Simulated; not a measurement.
All numbers below come from DFT PBE, scalar-relativistic, plane waves, PAW. The screen uses 420 eV, coarse Γ-centred meshes (up to 0.6 Å⁻¹ on the start cell), Gaussian smearing of 0.2 eV, tolerances of 0.08 eV/Å and 0.8 GPa and 16 steps at most, with the symmetry of each start kept. No spin polarisation. Energies are free energies per atom, good to about 0.1 eV/atom between metallic cells, end volumes are rough, and groups of ends are read at 0.1 Å.

Two trial cells of SiGe6, not yet relaxed:

A.

```
CELL_PARAMETERS angstrom
-1.98500 1.98500 19.65000
1.98500 -1.98500 19.65000
1.98500 1.98500 -19.65000
ATOMIC_POSITIONS crystal
Si 0.00000 0.00000 0.00000
Si 0.75000 0.25000 0.50000
Ge 0.60714 0.10714 0.50000
Ge 0.14286 0.14286 0.00000
Ge 0.17857 0.67857 0.50000
Ge 0.57143 0.57143 0.00000
Ge 0.46429 0.96429 0.50000
Ge 0.03571 0.53571 0.50000
Ge 0.28571 0.28571 0.00000
Ge 0.71429 0.71429 0.00000
Ge 0.85714 0.85714 0.00000
Ge 0.32143 0.82143 0.50000
Ge 0.89286 0.39286 0.50000
Ge 0.42857 0.42857 0.00000
```

B.

```
CELL_PARAMETERS angstrom
0.00000 4.06525 4.06525
4.06525 0.00000 4.06525
4.06525 4.06525 0.00000
ATOMIC_POSITIONS crystal
Si 0.25000 0.25000 0.25000
Ge 0.50000 0.50000 0.50000
Ge 0.88224 0.88224 0.88224
Ge 0.88224 0.88224 0.35327
Ge 0.88224 0.35327 0.88224
Ge 0.35327 0.88224 0.88224
Ge 0.75000 0.75000 0.75000
```

Question: Compare their energies before and after the relaxation.

Answer: As given, A is lower by 2.57 eV/atom. Relaxed, A is lower by 1.03 eV/atom, so the order holds. A goes from I4_1/amd at 22.1 Å³/atom to I4_1/amd at 23.3 Å³/atom and gains 0.02 eV/atom. B goes from F-43m at 19.2 Å³/atom to F-43m at 26.5 Å³/atom and gains 1.56 eV/atom. The closest pair in A goes from Si–Ge and Ge–Ge at 2.43 Å to Si–Ge at 2.45 Å. The closest pair in B goes from Ge–Ge at 1.86 Å to Ge–Ge at 2.36 Å. At the end: counting Ge atoms around Si (those within 1.25 times the shortest such distance or 1.15 times the sum of covalent radii, 1.27 where that leaves under three; a plus sign parts nearer from farther groups; the shortest distance is added where it exceeds 1.18 times the sum of covalent radii), A has Si 4 and B has Si 16+6 from 3.7 Å.

Of two of the runs behind this (PBE cell relaxation; inputs of 7 to 14 atoms), the shorter needed 56 s of wall time and the longer 5.4 min, on one thread of Arm Neoverse V2. Launch command: `dft run input.yaml --threads 1 --pin off --max-ram 2560MiB --backend cpu --events-out ev --progress --plain --runs-dir out`. The hosts were shared, and the program was a development build.
